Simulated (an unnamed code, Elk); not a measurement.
## Core holes on Sb in elemental Sb

```
Sb
1.0
     2.18371   -1.26077    3.85789
     0.00000    2.52153    3.85789
    -2.18371   -1.26077    3.85789
Sb
2
Direct
  0.23200 0.23200 0.23200
  0.76800 0.76800 0.76800
```

This is a prototype cell at a chosen volume, and whether it is the ground state is a separate question.

All numbers are PBE results (scalar-relativistic) from Elk 11.2.3 (with local patches), with a Γ-centred 7×7×7 k mesh, Fermi–Dirac smearing of 0.082 eV, R·Kmax = 7, lmax = 8, sphere radii Sb 2.63 bohr, no spin polarisation. Methods: all-electron APW+lo with Dirac cores.

Spin–orbit coupling is left out of the bands (the Dirac cores keep it), which matters for the heavy atoms. Elk's basis wasn't converged run by run; on seven test crystals its gaps without spin–orbit coupling lay within 0.04 eV of a second all-electron code.

Part or all of an electron is taken from a core state of atom 1 (Sb) and put into the lowest empty bands, so the cell stays neutral. The hole repeats at 4.4 Å and is shared by both spins, which makes its energy higher than that of a spin-polarised hole, most of all for deep s shells.

| hole | ground-state level below the valence top (eV) | ΔE per electron (eV) | level below the new Fermi level (eV) | valence charge drawn into the sphere (e) |
| --- | --- | --- | --- | --- |
| 0.25 in 3d5/2 | 506.98 | 511.64 | 516.04 | 0.225 |
| 0.50 in 3d5/2 | 506.98 | 515.98 | 524.69 | 0.453 |
| 1.00 in 3d5/2 | 506.98 | 524.65 | 542.14 | 0.915 |
| 1.00 in 3d3/2 | 516.63 | 534.57 | ? | 0.916 |

Q: What belongs in the row "1.00 in 3d3/2", column "level below the new Fermi level (eV)"?

A: 552.33.

Q: What spin–orbit splitting do the two whole holes give?

A: 9.92 eV, against 9.66 eV between the ground-state levels.

Q: What does the unnamed code give on PAW files with a hole dataset, in the same cell and mesh (cutoff 420 eV, files made under PBE, valence without spin)?

A: 3p 761.57 eV, 2p 4201.61 eV, 3d 527.87 eV. For p, d and f shells these are weighted means of the spin–orbit lines, which lie above the line of higher j. The two programs treat the hole's spin and the core's relativity in different ways, so their absolute values needn't agree.

The f density of states in the atom's sphere (states/eV, from each run's Fermi level), which dipole absorption from the hole's shell reaches:

| E (eV) | ground state | whole hole |
| --- | --- | --- |
| -1.0 | 0.002 | 0.000 |
| -0.5 | 0.001 | 0.001 |
| 0.0 | 0.000 | 0.007 |
| 0.5 | 0.001 | 0.008 |
| 1.0 | 0.006 | 0.007 |
| 1.5 | 0.007 | 0.008 |
| 2.0 | 0.007 | 0.007 |
| 2.5 | 0.007 | 0.006 |
| 3.0 | 0.007 | 0.004 |
| 3.5 | 0.007 | 0.005 |
| 4.0 | 0.005 | 0.011 |
| 4.5 | 0.010 | 0.016 |
| 5.0 | 0.015 | 0.010 |
| 5.5 | 0.012 | 0.007 |
| 6.0 | 0.007 | 0.012 |
| 6.5 | 0.008 | 0.021 |
| 7.0 | 0.017 | 0.020 |
| 7.5 | 0.020 | 0.027 |
| 8.0 | 0.022 | 0.032 |
| 8.5 | 0.032 | 0.033 |
| 9.0 | 0.033 | 0.035 |
| 9.5 | 0.036 | 0.041 |

Wall-clock times with 2 atoms in the input: unnamed code (2 runs), 6.3 to 10 s each. They ran on one thread of Intel Xeon 6975P-C (Granite Rapids). Each time covers all that its run computed. The hosts were shared with other jobs. The unnamed code was a development build.
